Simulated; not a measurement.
GdBr3 (ReO3-type structure)

Level of theory: DFT, PBE, scalar-relativistic, collinear spin; plane waves to 420 eV with PAW datasets, Γ-centred 6×6×6 mesh, 0.05 eV Gaussian smearing. The datasets are the program's generated set soft_2.

```
CELL_PARAMETERS angstrom
5.65309 0.00000 0.00000
0.00000 5.65309 0.00000
0.00000 0.00000 5.65309
ATOMIC_POSITIONS crystal
Gd 0.00000 0.00000 0.00000
Br 0.50000 0.00000 0.00000
Br 0.00000 0.00000 0.50000
Br 0.00000 0.50000 0.00000
```

The start was a prototype's sites filled with these elements. The Crystallography Open Database lists the compound in space group C2/m, so this is a trial structure. The ideal cubic cell shuts out tilts of the octahedra, which such structures often take.

Magnetic state: ferromagnetic, site spin moments Gd 6.89 μB.

Cell and atoms are those of this level's equilibrium.

Elastic constants come from the stress of slightly strained cells with relaxed atoms, in GPa, Voigt order xx, yy, zz, yz, xz, xy in the Cartesian frame of the vectors above.

```
73.34  4.95  4.95  0.00  0.00  0.00
 4.95 73.34  4.95  0.00  0.00  0.00
 4.95  4.95 73.34  0.00  0.00  0.00
 0.00  0.00  0.00  5.64  0.00  0.00
 0.00  0.00  0.00  0.00  5.64  0.00
 0.00  0.00  0.00  0.00  0.00  5.64
```

Question: Work out the Voigt, Reuss and Hill moduli.

Answer: Voigt: K = (C11 + C22 + C33 + 2(C12 + C13 + C23))/9 = 28 GPa, G = (C11 + C22 + C33 − C12 − C13 − C23 + 3(C44 + C55 + C66))/15 = 17.1 GPa. Reuss, from the compliances S = C⁻¹: K = 28 GPa, G = 8.5 GPa. Hill means: K = 28 GPa, G = 12.8 GPa.

Question: And Young's modulus, Poisson's ratio, Pugh's ratio and the anisotropy?

Answer: E = 9KG/(3K + G) = 33 GPa, ν = (3K − 2G)/(6K + 2G) = 0.30, K/G = 2.17 (over the 1.75 that Pugh's rule, made for metals, takes as the line between brittle and ductile), universal anisotropy index 5G_V/G_R + K_V/K_R − 6 = 5.1. The eigenvalues of C are 5.6, 5.6, 5.6, 68, 68, 83 GPa, all positive.

Voigt's and Reuss's shear moduli differ by over a factor of two, so their mean gives no reliable sound velocity or Debye temperature.

For a cubic crystal three numbers say it all: C11 = 73.3, C12 = 4.9, C44 = 5.6 GPa. K = (C11 + 2C12)/3 = 27.7 GPa. The two shear moduli are C44 and C′ = (C11 − C12)/2 = 34.2 GPa, so Zener's ratio C44/C′ is 0.17: the crystal is stiffest along ⟨100⟩ and softest along ⟨111⟩. The Cauchy pressure C12 − C44 is -0.7 GPa; pair forces would make it zero if every atom sat on a centre of inversion, as here.

The equation of state, an independent route, gives B0 = 28 GPa, against 28 GPa here.

Cost: 48 s on 2 threads of Arm Neoverse V2, with other jobs on the host, peak memory 0.73 GiB.

 Scalar-relativistic only: spin–orbit splittings of the heavy atoms' levels are missing. Site moments are of spin, integrated over atomic spheres. The moments were started parallel, and the real magnetic order may be another.
